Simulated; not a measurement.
**Relaxing RuC₂**

The calculation used DFT PBE, scalar-relativistic, plane waves, PAW. Cutoff 420 eV, Γ-centred k mesh, Gaussian smearing, no spin polarisation in the final step.

A relaxed cell is given with its space group left out.

```
CELL_PARAMETERS angstrom
2.48923 0.00000 0.00000
-1.24462 2.15574 0.00000
0.00000 0.00000 8.97609
ATOMIC_POSITIONS crystal
Ru 0.00000 0.00000 0.00000
C 0.33333 0.66667 0.50000
C 0.66667 0.33333 0.50000
```

Formation energies are uncorrected and refer to the elements' standard structures at the same level.

Q: What space group does it have?

A: P6/mmm (No. 191). Conventional cell: a = 2.489 Å, c = 8.976 Å. Ru is coordinated by 6 Ru at 2.49 Å; C has 3 C at 1.44 Å.

Q: What is its formation energy per atom?

A: 0.77 eV/atom.

Q: Is it a metal?

A: Yes, bands cross the Fermi level on the 24×24×6 mesh.

The final run used a 24×24×6 mesh on its 3-atom cell and 0.10 eV smearing. The k mesh leaves about 4 meV/atom of noise in metals. Weakly bound directions are ill-defined at this level, which has no dispersion term. The cell came from a trial start, so RuC₂ may not exist in this structure.

Cost: 6 runs of about 15 core-minutes in all, on Arm Neoverse V1 (shared hosts).